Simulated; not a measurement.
**Sc2Si3Se: competing structures**

All numbers below come from DFT PBE, scalar-relativistic, plane waves, PAW. All cells share a 420 eV cutoff and Γ-centred k meshes spaced at most about 0.3 Å⁻¹ (about 0.25 or finer for metals, 2π included). No spin polarisation.

Energies over the elements count from the elements' standard structures at the same level, with no fitted energy shifts.

Temperature and zero-point effects are left out. Only the structures computed here compete, so a lower one can exist. The reference form of Se is held partly by dispersion forces, which this level lacks.

Invented guesses were relaxed alike, and ends that match in structure were merged. ΔE counts from the first row. Coordination counts Se or Si atoms around Sc (for each partner element, those within 1.25 times its shortest distance or 1.15 times the sum of covalent radii, where it is the nearest in units of that sum or under 1.3; a plus sign parts groups by distance over the sum of covalent radii). The ends were matched against large subsets of the Crystallography Open Database and the Materials Project, so a missing match doesn't prove that a structure is unreported.

```tsv
#	reached from	type and space group	atoms	Å³/atom	coordination	ΔE (meV/atom)	gap on mesh (eV)	in databases
1	Li3SmSb2 type (P-3m1)	P-3m1 (No. 164)	6	18.4	Sc 7+3	0	0.00	no match
2	ErGa2Cu3 type (Cmmm)	Cmmm (No. 65)	6	19.8	Sc 6+4	198	0.00	no match
3	PrAl2Ni3 type (P6/mmm)	P6/mmm (No. 191)	6	18.9	Sc 9	248	0.00	no match
4	Zr2Al3Zn type (R-3m)	R-3m (No. 166)	6	20.7	Sc 9	289	0.00	no match
5	random cell	P6/mmm (No. 191)	6	27.5	Sc 1+6	336	0.00	no match
6	random cell	P-3m1 (No. 164)	6	20.6	Sc 4	822	0.00	no match
```

The lowest: Space group P-3m1 (No. 164), trigonal, a = 4.105 Å, c = 7.572 Å. Around Sc lie 4 Si at 2.79–2.81 Å, 3 Se at 2.88 Å and 3 Si at 3.20 Å; around Si on a site of symmetry 3m lie 3 Si at 2.46 Å, 3 Si at 2.70 Å and 4 Sc at 2.79–2.81 Å; Si on a site of symmetry -3m has 6 Si at 2.46 Å and 6 Sc at 3.20 Å; Se has 6 Sc at 2.88 Å. Its energy over the elements is −0.58 eV/atom. A negative formation energy is needed for stability but isn't enough: competing phases decide. An observed structure of this formula, if there is one, may be missing.

Space group P-3m1 (No. 164). a = 4.105 Å, b = 4.105 Å, c = 7.572 Å, α = 90.00°, β = 90.00°, γ = 120.00°
```
atom  site  symmetry       x       y       z
  Sc    2d       3m.  0.6667  0.3333  0.7836
  Si    2d       3m.  0.6667  0.3333  0.4147
  Si    1b      -3m.  0.0000  0.0000  0.5000
  Se    1a      -3m.  0.0000  0.0000  0.0000
```

The second: Space group Cmmm (No. 65), orthorhombic, a = 7.671 Å, b = 8.229 Å, c = 3.768 Å. Around Sc lie 6 Si at 2.74–2.81 Å and 4 Se at 3.39 Å; around Si on a site of symmetry m2m lie 2 Si at 2.43 Å, 1 Se at 2.58 Å, 4 Sc at 2.74 Å and 1 Si at 3.06 Å; Si on a site of symmetry mmm is surrounded by 4 Si at 2.43 Å and 4 Sc at 2.81 Å; Se has 2 Si at 2.58 Å. Counting Se or Si atoms around Sc, the first has Sc 7+3 and the second has Sc 6+4. The first holds Si–Si nets (shortest 2.46 Å); the second holds Si–Si chains (shortest 2.43 Å). Cells relaxed within their symmetry can be saddle points.

```
CELL_PARAMETERS angstrom
3.83547 -4.11448 0.00000
3.83547 4.11448 0.00000
0.00000 0.00000 3.76782
ATOMIC_POSITIONS crystal
Sc 0.00000 0.50000 0.50000
Sc 0.50000 0.00000 0.50000
Si 0.18610 0.81390 0.00000
Si 0.81390 0.18610 0.00000
Si 0.00000 0.00000 0.50000
Se 0.50000 0.50000 0.00000
```

Some candidate types were left out of the draw beforehand, so a known form may be missing.
